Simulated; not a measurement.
NbH2: a bulk modulus from differences

The cell was reached from a generator's guess, though it ends in a space group that the part of the Crystallography Open Database at hand lists for this formula.

All numbers below come from an electronic-structure code, DFT PBE, scalar-relativistic, plane waves, PAW. Plane waves to 420 eV, a 14×14×14 mesh through Γ for the 3-atom cell and 0.10 eV Gaussian smearing; no spin polarisation.

```cif
data_structure
_symmetry_space_group_name_H-M 'P 1'
_symmetry_Int_Tables_number 1
_cell_length_a 3.2244
_cell_length_b 3.2244
_cell_length_c 3.2244
_cell_angle_alpha 60.000
_cell_angle_beta 60.000
_cell_angle_gamma 60.000
_cell_volume 23.70
loop_
_atom_site_label
_atom_site_type_symbol
_atom_site_fract_x
_atom_site_fract_y
_atom_site_fract_z
_atom_site_occupancy
Nb1 Nb 0.00000 0.00000 0.00000 1
H1 H 0.25000 0.25000 0.25000 1
H2 H 0.75000 0.75000 0.75000 1
```

The cell was set to several volumes, with shape and atoms relaxed at each where symmetry leaves them free. Pressure is positive in compression, and energies count from the lowest row. No row has a gap on its mesh.

| row | V (Å³/atom) | P (GPa) | ΔE (meV/atom) |
| --- | --- | --- | --- |
| 1 | 6.953 | 29.63 | 78.6 |
| 2 | 7.190 | ? | ? |
| 3 | 7.427 | 12.54 | 17.6 |
| 4 | 7.664 | 5.79 | 4.2 |
| 5 | 7.901 | 0.00 | 0.0 |
| 6 | 8.138 | -4.97 | 3.8 |
| 7 | 8.375 | -9.24 | 14.4 |
| 8 | 8.692 | -14.01 | 37.6 |

Question: Find B = −V·ΔP/ΔV from rows 4 and 6 and from rows 1 and 3, and from the two its slope B′ and its value B0 at zero pressure.

Answer: Rows 4 and 6 give −(7.664 + 8.138)/2 × (-4.97 − (5.79))/(8.138 − 7.664) = 179.4 GPa at a mean pressure of 0.41 GPa. Rows 1 and 3 give −(6.953 + 7.427)/2 × (12.54 − (29.63))/(7.427 − 6.953) = 259.2 GPa at a mean pressure of 21.09 GPa. So B′ = (259.2 − 179.4)/(21.09 − (0.41)) = 3.86 and B0 = 179.4 − 3.86 × (0.41) = 177.8 GPa. A third-order Birch–Murnaghan fit to all the energies gives B0 = 178.7 GPa and B′ = 4.1.

Question: Estimate the pressure and energy of row 2.

Answer: From row 5, V0 = 7.901 × (1 + (0.00)/177.8) = 7.901 Å³/atom. Murnaghan's form P = (B0/B′)·[(V0/V)^B′ − 1] gives (177.8/3.86) × [(7.901/7.190)^3.86 − 1] = 20.22 GPa; the computed pressure is 20.42 GPa, so the estimate is off by -0.20 GPa. The work of compression from row 3, with the mean of the two pressures, gives ΔE = 17.6 + (20.22 + 12.54)/2 × (7.427 − 7.190)/160.2 × 1000 = 41.8 meV/atom (1 eV/Å³ = 160.2 GPa); the computed value is 41.8 meV/atom.

All volumes keep the k mesh of the relaxed cell. A later test with randomly moved atoms came back to the same energy, though modes that don't fit the test's cell weren't probed.

Wall time of the runs with 3 atoms in the input, where recorded: PBE single point (7 runs), 1.5 to 2.1 s each; PBE cell relaxation (2 runs), 3.4 to 6 s each. They ran on one thread of AMD EPYC 7R43 (Zen 3). Launch command: `dft run input.yaml --threads 1 --pin off --max-ram 2560MiB --backend cpu --events-out ev --progress --plain --runs-dir out`. This isn't a like-for-like benchmark. The hosts were shared, so the times are rough. The program was a development build.
